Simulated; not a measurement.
# Photoemission of Si(111) with CH3

Aim: core-level components, unfolded bands and work function of Si(111) with CH3.

Program: an electronic-structure code. Level of theory: DFT, PBE, plane-wave PAW, default files, scalar-relativistic. Results are calculated unless marked as measured.

## 1. Set-up

The cell holds 44 atoms: 16 H, 4 C and 24 Si. Cell: a = 7.679 Å, b = 7.679 Å, c = 24.694 Å, α = 90.0°, β = 90.0°, γ = 60.0°. It derives from Si. How the cell was made: terminated face; group: CH3; share of top atoms: 1; rest: H; oxygen in back bonds: 0; lower face: H. Regions: ad, 16 atoms (4 C and 12 H); L1, 4 atoms (4 Si); L2, 4 atoms (4 Si); L3, 4 atoms (4 Si); mid, 4 atoms (4 Si); rest, 12 atoms (8 Si and 4 H). Vacuum lies along c.

## 2. Relaxing the atoms

Levels and vacuum steps follow bond lengths, so the atoms are relaxed first. 12 atoms are held to stand for the bulk. A dipole correction cancels the field between unlike faces.

Input file input.yaml:

```yaml
crystal:
  lattice:
    - [7.6791796437, 0.0, 0.0]
    - [3.8395898218, 6.6503646517, 0.0]
    - [0.0, 0.0, 24.6937769138]
  atoms:
    - { symbol: H, position: [0.134128911, 0.0, 0.71652777] }
    - { symbol: H, position: [0.866673032, 0.133827248, 0.71652777] }
    - { symbol: H, position: [0.00050028, 0.866172752, 0.71652777] }
    - { symbol: H, position: [0.634128911, 0.0, 0.71652777] }
    - { symbol: H, position: [0.366673032, 0.133827248, 0.71652777] }
    - { symbol: H, position: [0.50050028, 0.866172752, 0.71652777] }
    - { symbol: H, position: [0.134128911, 0.5, 0.71652777] }
    - { symbol: H, position: [0.866673032, 0.633827248, 0.71652777] }
    - { symbol: H, position: [0.00050028, 0.366172752, 0.71652777] }
    - { symbol: H, position: [0.634128911, 0.5, 0.71652777] }
    - { symbol: H, position: [0.366673032, 0.633827248, 0.71652777] }
    - { symbol: H, position: [0.50050028, 0.366172752, 0.71652777] }
    - { symbol: C, position: [0.0, 0.0, 0.701949199] }
    - { symbol: C, position: [0.5, 0.0, 0.701949199] }
    - { symbol: C, position: [0.0, 0.5, 0.701949199] }
    - { symbol: C, position: [0.5, 0.5, 0.701949199] }
    - { symbol: Si, position: [0.0, 0.0, 0.628246419] }
    - { symbol: Si, position: [0.5, 0.0, 0.628246419] }
    - { symbol: Si, position: [0.0, 0.5, 0.628246419] }
    - { symbol: Si, position: [0.5, 0.5, 0.628246419] }
    - { symbol: Si, position: [0.833333333, 0.333333333, 0.596507532] }
    - { symbol: Si, position: [0.333333333, 0.333333333, 0.596507532] }
    - { symbol: Si, position: [0.833333333, 0.833333333, 0.596507532] }
    - { symbol: Si, position: [0.333333333, 0.833333333, 0.596507532] }
    - { symbol: Si, position: [0.833333333, 0.333333333, 0.501290872] }
    - { symbol: Si, position: [0.333333333, 0.333333333, 0.501290872] }
    - { symbol: Si, position: [0.833333333, 0.833333333, 0.501290872] }
    - { symbol: Si, position: [0.333333333, 0.833333333, 0.501290872] }
    - { symbol: Si, position: [0.166666667, 0.166666667, 0.469551985] }
    - { symbol: Si, position: [0.666666667, 0.166666667, 0.469551985] }
    - { symbol: Si, position: [0.166666667, 0.666666667, 0.469551985] }
    - { symbol: Si, position: [0.666666667, 0.666666667, 0.469551985] }
    - { symbol: Si, position: [0.166666667, 0.166666667, 0.374335324] }
    - { symbol: Si, position: [0.666666667, 0.166666667, 0.374335324] }
    - { symbol: Si, position: [0.166666667, 0.666666667, 0.374335324] }
    - { symbol: Si, position: [0.666666667, 0.666666667, 0.374335324] }
    - { symbol: Si, position: [0.0, 0.0, 0.342596438] }
    - { symbol: Si, position: [0.5, 0.0, 0.342596438] }
    - { symbol: Si, position: [0.0, 0.5, 0.342596438] }
    - { symbol: Si, position: [0.5, 0.5, 0.342596438] }
    - { symbol: H, position: [0.0, 0.0, 0.28347223] }
    - { symbol: H, position: [0.5, 0.0, 0.28347223] }
    - { symbol: H, position: [0.0, 0.5, 0.28347223] }
    - { symbol: H, position: [0.5, 0.5, 0.28347223] }
kpoints:
  mp_grid: { grid: [3, 3, 1] }
scf:
  occupations: { method: fermi_dirac, width: 0.02 }
  n_extra_bands: 30
hamiltonian:
  xc: pbe
  pseudopotentials: { kind: paw }
output:
  forces: true
  write_potential: true
  volumetric_format: []
efield:
  axis: 3
  dipole_correction: true
relax:
  f_tol: 0.03
  max_steps: 70
  constraints: [{ sites: [32, 33, 34, 35, 36, 37, 38, 39, 40, 41, 42, 43] }]
```

Command:

```sh
dft run input.yaml --threads 4 --pin off --max-ram 11264MiB --backend cpu --events-out ev --progress --plain --runs-dir out
```

Numbers of over 12 decimals in the logs are rounded to 6 here.

The program printed:

```text
scf.n_extra_bands = 30 over 64 filled bands (N_el = 128.0): the run solves 94 bands
Engine: dft, aarch64-unknown-linux-gnu
Pseudopotentials: kind: paw
Pseudopotential: H, paw, valence charge 1, recommended cutoff 420 eV (normal), H.paw
Pseudopotential: C, paw, valence charge 4, recommended cutoff 420 eV (normal), C.paw
Pseudopotential: Si, paw, valence charge 4, recommended cutoff 420 eV (normal), Si.paw
Functional definition: PBE
  parameter kappa = 0.804
  parameter beta = 0.066725
  exchange = pbe_x(kappa = kappa, mu = beta*pi^2/3)
  correlation = pbe_c(beta = beta)
Crystal: 44 atoms, lattice volume = 1261.095 Å³
Basis set: ecut = 420 eV, 24641 PW (Γ), exchange–correlation on 108×108×360 points (8 copies of the dense FFT grid, shifted against one another)
Bands: 94, of which v1, the nominal top of the filled ones, is band 64 counted from 1 (63 counted from 0)
Symmetry: 4 space group operations
Space group: P1 (ITA 1), of the structure as read, at distance tolerance 1.1e-4 Å
k-points: 5 of 9 (time reversal used)
Non-local potential: H, projectors of the file, l = 0: 2, l = 1: 1
Non-local potential: C, projectors of the file, l = 0: 2, l = 1: 2, l = 2: 1
Non-local potential: Si, projectors of the file, l = 0: 2, l = 1: 2, l = 2: 2
PAW form: soft (Blöchl's): semilocal exchange-correlation on the pseudo side does not see the compensation charge
PAW one-centre angular grid: H, 110 points (default); XC on 64 Gauss nodes
PAW one-centre angular grid: C, 110 points (default); XC on 64 Gauss nodes
PAW one-centre angular grid: Si, 110 points (default); XC on 64 Gauss nodes
Initial density: superposition of atomic densities (neutral atoms: chi_scale 0, normalization atom), corrected by the library's trained network
Initial wavefunctions: pseudopotential atomic-orbital guess
Functional: x = pbe(κ = 0.804, μ = 0.219515), c = pbe(β = 0.066725)
SCF iter   1: F=—  HF=-16519.088280 eV  |F-HF|=—  |Δ(HF+E_count)|=         —  Δρ=2.41e-3  dr2=7.27e-1  ethr=1.77e-3  p=0.272 e·Å  D=3.90e-2 V/Å  ΔV_dip=-0.96 eV  dr2_dipole=4.06e-4  V_vac-E_F(+/−)=2.82/3.78 eV  ⟨swp⟩=12.6  Hψ=3279  notcnv=0  defer=14
efield: sawtooth ramp at fractional position 0.9500 (placed from the atoms, in the widest stretch of the axis that holds none; the zero of the levels goes with the place), width 0.1000; the density the first Hamiltonian is built on has a dipole p = 0.272 e·Å; the dipole correction subtracts the counter field D = 3.90e-2 V/Å, which shifts the + side's vacuum level by -0.96 eV against the − side's; the planar-averaged density in the ramp window peaks in size at 1.5e-4 e/Å³
preconditioner: auto → Resta (q_TF=auto, 1.863 Å⁻¹)  ε∞=2.8  [insulator: Δε(μ)=1.031 eV  Ē_g=8.918 eV  σ=0.020 eV  W_gap=1.00  n_scr=134 (ndim 8)  ℏωp=11.8 eV  f_vac=0.477  D(μ)=0.00/eV (n_scr^D=0)  ε∞_Penn≈2.8  vacuum switching on, ρ_ref=5.8e-3 e/Å³]
SCF iter   2: F=—  HF=-16518.986816 eV  |F-HF|=—  |Δ(HF+E_count)|=   1.01e-1  Δρ=1.04e-3  dr2=4.83e-2  ethr=5.68e-4  p=0.261 e·Å  D=3.74e-2 V/Å  ΔV_dip=-0.92 eV  dr2_dipole=3.50e-4  V_vac-E_F(+/−)=3.26/4.18 eV  ⟨swp⟩=4.0  Hψ=709  notcnv=0  defer=105
SCF iter   3: F=—  HF=-16518.982883 eV  |F-HF|=—  |Δ(HF+E_count)|=   3.93e-3  Δρ=4.38e-4  dr2=3.73e-3  ethr=3.77e-5  p=0.270 e·Å  D=3.87e-2 V/Å  ΔV_dip=-0.96 eV  dr2_dipole=3.29e-5  V_vac-E_F(+/−)=3.18/4.13 eV  ⟨swp⟩=3.0  Hψ=577  notcnv=0  defer=105
SCF iter   4: F=—  HF=-16518.985228 eV  |F-HF|=—  |Δ(HF+E_count)|=   2.34e-3  Δρ=2.01e-4  dr2=1.15e-3  ethr=2.92e-6  p=0.279 e·Å  D=4.00e-2 V/Å  ΔV_dip=-0.99 eV  dr2_dipole=3.42e-4  V_vac-E_F(+/−)=3.17/4.16 eV  ⟨swp⟩=2.0  Hψ=800  notcnv=0  defer=105
SCF iter   5: F=—  HF=-16518.985093 eV  |F-HF|=—  |Δ(HF+E_count)|=   1.35e-4  Δρ=6.78e-5  dr2=2.50e-4  ethr=9.01e-7  p=0.291 e·Å  D=4.18e-2 V/Å  ΔV_dip=-1.03 eV  dr2_dipole=7.14e-5  V_vac-E_F(+/−)=3.16/4.19 eV  ⟨swp⟩=2.0  Hψ=685  notcnv=0  defer=105
SCF iter   6: F=-16518.985075 eV  HF=-16518.985072 eV  |F-HF|=3.19e-6  |Δ(HF+E_count)|=   2.14e-5  Δρ=3.00e-5  dr2=2.06e-5  ethr=1.76e-8  p=0.288 e·Å  D=4.14e-2 V/Å  ΔV_dip=-1.02 eV  dr2_dipole=7.13e-6  V_vac-E_F(+/−)=3.16/4.18 eV  ⟨swp⟩=10.6  Hψ=3794  notcnv=0
SCF 1 converged in 6 iterations: F = -16518.985075 eV  dr2 = 2.06e-5
  greatest PAW one-centre occupation: 0.661 electrons in one spin orbital (limit 2), on the C atom at site 15 (counted from 0), in its partial waves of l = 0
relax step   1: F+E_penalty+E_count = -16518.98507489 eV  Δ(F+E_penalty+E_count) = +0.000e0 eV  max|allowed force component| = 1.723e0 eV/Å  Δτ_max = 0.0000 Å  (6 SCF iters, dr2 threshold 2.25e-5 eV, accepted)
Initial density: handed on by an earlier stage of this run
Initial wavefunctions: those handed on with the density
iter 1 solved again at ethr=8.89e-4 eV; its pass at ethr=3.10e-3 eV (dr2=1.14e0 eV) is discarded
SCF iter   1: F=—  HF=-16519.594002 eV  |F-HF|=—  |Δ(HF+E_count)|=         —  Δρ=1.30e-2  dr2=1.16e0  ethr=8.89e-4  p=0.288 e·Å  D=4.14e-2 V/Å  ΔV_dip=-1.02 eV  dr2_dipole=1.09e-2  V_vac-E_F(+/−)=3.11/4.13 eV  ⟨swp⟩=1.0  Hψ=1916  notcnv=0  defer=89
efield: sawtooth ramp at fractional position 0.9500 (handed on by an earlier solve), width 0.1000; the density the first Hamiltonian is built on has a dipole p = 0.288 e·Å; the dipole correction subtracts the counter field D = 4.14e-2 V/Å, which shifts the + side's vacuum level by -1.02 eV against the − side's; the planar-averaged density in the ramp window peaks in size at 4.7e-6 e/Å³
preconditioner: auto → Resta (q_TF=auto, 1.863 Å⁻¹)  ε∞=2.8  [insulator: Δε(μ)=1.050 eV  Ē_g=8.808 eV  σ=0.020 eV  W_gap=1.00  n_scr=134 (ndim 8)  ℏωp=11.8 eV  f_vac=0.469  D(μ)=0.00/eV (n_scr^D=0)  ε∞_Penn≈2.8  vacuum switching on, ρ_ref=5.6e-3 e/Å³]
SCF iter   2: F=—  HF=-16519.390679 eV  |F-HF|=—  |Δ(HF+E_count)|=   2.03e-1  Δρ=5.99e-3  dr2=1.88e-1  ethr=8.89e-4  p=0.221 e·Å  D=3.16e-2 V/Å  ΔV_dip=-0.78 eV  dr2_dipole=6.51e-4  V_vac-E_F(+/−)=3.34/4.12 eV  ⟨swp⟩=2.0  Hψ=573  notcnv=0  defer=89
SCF iter   3: F=—  HF=-16519.384663 eV  |F-HF|=—  |Δ(HF+E_count)|=   6.02e-3  Δρ=1.34e-3  dr2=1.89e-2  ethr=1.47e-4  p=0.207 e·Å  D=2.97e-2 V/Å  ΔV_dip=-0.73 eV  dr2_dipole=3.25e-3  V_vac-E_F(+/−)=3.38/4.11 eV  ⟨swp⟩=2.2  Hψ=719  notcnv=0  defer=111
SCF iter   4: F=—  HF=-16519.383319 eV  |F-HF|=—  |Δ(HF+E_count)|=   1.34e-3  Δρ=4.17e-4  dr2=6.47e-3  ethr=1.48e-5  p=0.257 e·Å  D=3.69e-2 V/Å  ΔV_dip=-0.91 eV  dr2_dipole=1.31e-3  V_vac-E_F(+/−)=3.23/4.14 eV  ⟨swp⟩=3.0  Hψ=914  notcnv=0  defer=111
[...]
WARN: The output density's exchange-correlation potential varies sharply where the density is thin. Do not read a vacuum level from v_tot or v_xc, or from such a field of the output density. On a cell that repeats whose density bears no net charge and no dipole along the vacuum's axis use v_es (v_loc + v_h of the components); under efield.dipole_correction with no amplitude use v_es + v_field, which holds any externa [...]
SCF converged after 7 iterations
Free energy (F): -16519.486292 eV
Harris-Foulkes:  -16519.486292 eV  (|F-HF|=1.89e-8)
Internal energy: -16519.486292 eV  (E = F + TS)
E sigma→0 (E₀):  -16519.486292 eV
Fermi energy:    0.790683 eV
Dipole field:    D = 0.032954 V/Å  (p = 0.229667 e·Å, saw-weighted, corrected)
Work function:   Φ+ = 3.2966 eV   Φ− = 4.1104 eV
Levels:          The Fermi level and band energies are counted from a zero that moves with the ramp; work functions are not
--- Per-component energies (eV) ---
  E_band       = -677.402907
  E_kinetic    = 1556.001082
  E_local      = -33542.459301  (includes V_loc(G=0)·N_el)
  E_nonlocal   = 758.401770
  E_hartree    = 16099.341038
  E_xc         = -1661.229842
  E_vxc        = -1545.713418  (∫ρ·V_xc dr)
  E_paw        = -12714.651214  (= ΣΔE_a)
  E_vpaw       = -99.181265  (= ΣTr[D̂ρ^β])
  E_aug_tail   = -0.021388  (compensation charges beyond the density's cutoff)
  E_efield     = 0.003784  (sawtooth field / dipole correction)
  E_vefield    = -3.106368  (∫n·V_field dr)
  E_ewald      = 12985.127780
  E_smearing   = -0.000000  (= −TS)
  E_closure    = 0.000000  (closes the sum)
  Σ components = -16519.486292   (vs F -16519.486292, Δ=0.00e0)
--- Forces (eV/Å), atoms counted from 1 ---
  atom   1  H      0.00237250     0.00079600     0.00016728
  atom   2  H     -0.00196385     0.00168117     0.00015485
  atom   3  H     -0.00057136    -0.00249682     0.00016765
  atom   4  H      0.00237250     0.00079600     0.00016728
  atom   5  H     -0.00196385     0.00168117     0.00015485
  atom   6  H     -0.00057136    -0.00249682     0.00016765
  atom   7  H      0.00237250     0.00079600     0.00016728
  atom   8  H     -0.00196385     0.00168117     0.00015485
  atom   9  H     -0.00057136    -0.00249682     0.00016765
  atom  10  H      0.00237250     0.00079600     0.00016728
  atom  11  H     -0.00196385     0.00168117     0.00015485
  atom  12  H     -0.00057136    -0.00249682     0.00016765
  atom  13  C      0.00000940    -0.00000035     0.00033888
  atom  14  C      0.00000940    -0.00000035     0.00033888
  atom  15  C      0.00000940    -0.00000035     0.00033888
  atom  16  C      0.00000940    -0.00000035     0.00033888
  atom  17  Si     0.00000917    -0.00000821    -0.00030265
  atom  18  Si     0.00000917    -0.00000821    -0.00030265
  atom  19  Si     0.00000917    -0.00000821    -0.00030265
  atom  20  Si     0.00000917    -0.00000821    -0.00030265
  atom  21  Si    -0.00000143     0.00000804     0.00077013
  atom  22  Si    -0.00000143     0.00000804     0.00077013
  atom  23  Si    -0.00000143     0.00000804     0.00077013
  atom  24  Si    -0.00000143     0.00000804     0.00077013
  atom  25  Si    -0.00003060    -0.00000345     0.00010760
  atom  26  Si    -0.00003060    -0.00000345     0.00010760
  atom  27  Si    -0.00003060    -0.00000345     0.00010760
  atom  28  Si    -0.00003060    -0.00000345     0.00010760
  atom  29  Si     0.00002151     0.00001133     0.00008248
  atom  30  Si     0.00002151     0.00001133     0.00008248
  atom  31  Si     0.00002151     0.00001133     0.00008248
  atom  32  Si     0.00002151     0.00001133     0.00008248
  atom  33  Si     0.00015336     0.00001249    -0.07576168
  atom  34  Si     0.00015336     0.00001249    -0.07576168
  atom  35  Si     0.00015336     0.00001249    -0.07576168
  atom  36  Si     0.00015336     0.00001249    -0.07576168
  atom  37  Si    -0.00004799    -0.00000372     0.85054532
  atom  38  Si    -0.00004799    -0.00000372     0.85054532
  atom  39  Si    -0.00004799    -0.00000372     0.85054532
  atom  40  Si    -0.00004799    -0.00000372     0.85054532
  atom  41  H      0.00004395     0.00000337    -0.77620673
  atom  42  H      0.00004395     0.00000337    -0.77620673
  atom  43  H      0.00004395     0.00000337    -0.77620673
  atom  44  H      0.00004395     0.00000337    -0.77620673
  max |Σ_I F_I| component: 2.52e-4 eV/Å
--- Band table (eV; the first three rows and the last of 5) ---
  k-point 0: bands = [... 60 lower, -0.1731, -0.1730, 0.2537, 0.2538, 1.3357, 1.3357, 1.3358, 1.9374, ... 26 higher]
  k-point 1: bands = [... 60 lower, -1.0555, -0.7771, -0.6660, -0.1449, 1.4887, 2.0861, 2.2566, 2.2602, ... 26 higher]
  k-point 2: bands = [... 60 lower, -1.0555, -0.7771, -0.6660, -0.1449, 1.4887, 2.0861, 2.2562, 2.2604, ... 26 higher]
  k-point 4: bands = [... 60 lower, -1.6247, -0.9598, -0.9596, -0.9596, 2.6084, 2.8165, 2.8166, 2.8167, ... 26 higher]
--- Relaxed structure (5 steps of the walk, 5 accepted, 0 SCFs on fresh bases) ---
  F+E_penalty+E_count = -16519.48629152 eV   max|allowed force component| = 2.497e-3 eV/Å
  atoms:
    - { symbol: H, position: [0.121618, 0.021044, 0.723906] }
    - { symbol: H, position: [0.857458, 0.121569, 0.723916] }
    - { symbol: H, position: [0.021095, 0.857408, 0.723915] }
    - { symbol: H, position: [0.621618, 0.021044, 0.723906] }
    - { symbol: H, position: [0.357458, 0.121569, 0.723916] }
    - { symbol: H, position: [0.521095, 0.857408, 0.723915] }
    - { symbol: H, position: [0.121618, 0.521044, 0.723906] }
    - { symbol: H, position: [0.857458, 0.621569, 0.723916] }
    - { symbol: H, position: [0.021095, 0.357408, 0.723915] }
    - { symbol: H, position: [0.621618, 0.521044, 0.723906] }
    - { symbol: H, position: [0.357458, 0.621569, 0.723916] }
    - { symbol: H, position: [0.521095, 0.357408, 0.723915] }
    - { symbol: C, position: [4.862014371628364e-5, 6.704374896934668e-6, 0.708009] }
    - { symbol: C, position: [0.500049, 6.704374896934668e-6, 0.708009] }
    - { symbol: C, position: [4.862014371620482e-5, 0.500007, 0.708009] }
    - { symbol: C, position: [0.500049, 0.500007, 0.708009] }
    - { symbol: Si, position: [2.493872681706483e-5, 4.148086096091997e-6, 0.630362] }
    - { symbol: Si, position: [0.500025, 4.148086096091997e-6, 0.630362] }
    - { symbol: Si, position: [2.493872681708087e-5, 0.500004, 0.630362] }
    - { symbol: Si, position: [0.500025, 0.500004, 0.630362] }
    - { symbol: Si, position: [0.833357, 0.333337, 0.597870] }
    - { symbol: Si, position: [0.333357, 0.333337, 0.597870] }
    - { symbol: Si, position: [0.833357, 0.833337, 0.597870] }
    - { symbol: Si, position: [0.333357, 0.833337, 0.597870] }
    - { symbol: Si, position: [0.833350, 0.333335, 0.502254] }
    - { symbol: Si, position: [0.333350, 0.333335, 0.502254] }
    - { symbol: Si, position: [0.833350, 0.833335, 0.502254] }
    - { symbol: Si, position: [0.333350, 0.833335, 0.502254] }
    - { symbol: Si, position: [0.166681, 0.166668, 0.469931] }
    - { symbol: Si, position: [0.666681, 0.166668, 0.469931] }
    - { symbol: Si, position: [0.166681, 0.666668, 0.469931] }
    - { symbol: Si, position: [0.666681, 0.666668, 0.469931] }
    - { symbol: Si, position: [0.166667, 0.166666667, 0.374335324] }
    - { symbol: Si, position: [0.666667, 0.166666667, 0.374335324] }
    - { symbol: Si, position: [0.166666667, 0.666666667, 0.374335324] }
    - { symbol: Si, position: [0.666666667, 0.666666667, 0.374335324] }
    - { symbol: Si, position: [0.0, 0.0, 0.342596438] }
    - { symbol: Si, position: [0.5, 0.0, 0.342596438] }
    - { symbol: Si, position: [0.0, 0.5, 0.342596438] }
    - { symbol: Si, position: [0.5, 0.5, 0.342596438] }
    - { symbol: H, position: [0.0, 0.0, 0.28347223] }
    - { symbol: H, position: [0.5, 0.0, 0.28347223] }
    - { symbol: H, position: [0.0, 0.5, 0.28347223] }
    - { symbol: H, position: [0.5, 0.5, 0.28347223] }
```

The job ended after 71 s (4 threads of Arm Neoverse V2, shared host; peak memory 2.5 GiB).

Step by step:

| step | energy less that of the first step (eV) | largest force component (eV/Å) |
| --- | --- | --- |
| 1 | 0.0000 | 1.7229 |
| 2 | -0.3975 | 0.9218 |
| 3 | -0.4929 | 0.2935 |
| 4 | -0.5000 | 0.0937 |
| 5 | -0.5012 | 0.0025 |

The run keeps the 4 symmetry operations that it works with, so distortions that break them were not tested.

The atoms that moved most (Å):

| atom | dx | dy | dz | length |
| --- | --- | --- | --- | --- |
| H5 | -0.118 | -0.082 | 0.182 | 0.232 |
| H8 | -0.118 | -0.082 | 0.182 | 0.232 |
| H11 | -0.118 | -0.082 | 0.182 | 0.232 |
| H2 | -0.118 | -0.082 | 0.182 | 0.232 |
| H7 | -0.015 | 0.140 | 0.182 | 0.230 |
| H1 | -0.015 | 0.140 | 0.182 | 0.230 |
| H10 | -0.015 | 0.140 | 0.182 | 0.230 |
| H4 | -0.015 | 0.140 | 0.182 | 0.230 |

This step gave:

```
free energy                                                         : -16519.4863 eV
Fermi energy                                                        : 0.7907 eV
symmetry operations                                                 : 4
gap on the k-mesh                                                   : 1.082 eV
ionisation potential, upper face                                    : 3.833 eV
upper vacuum level less the lowest empty level (Kohn–Sham affinity) : 2.751 eV
ionisation potential, lower face                                    : 4.648 eV
```

The relaxation ends 11 meV an atom lower, with a largest force component of 0.0025 eV/Å on the free atoms.

[end of part 1 of 4]

[Logs are printed without paths, hosts, clocks, repeated set-up lines and the standing remarks that a program may print on its own settings, such as how far it seeks lower states.]

[Hosts, paths, dates, database ids (printed as entryN), source tags and the programs' standing remarks are cut or masked in the printed files.]

[Maps of the electrostatic potential energy from the program leave out the sawtooth potential of an applied field or a dipole correction, so their vacuum need not be flat; work functions include it.]
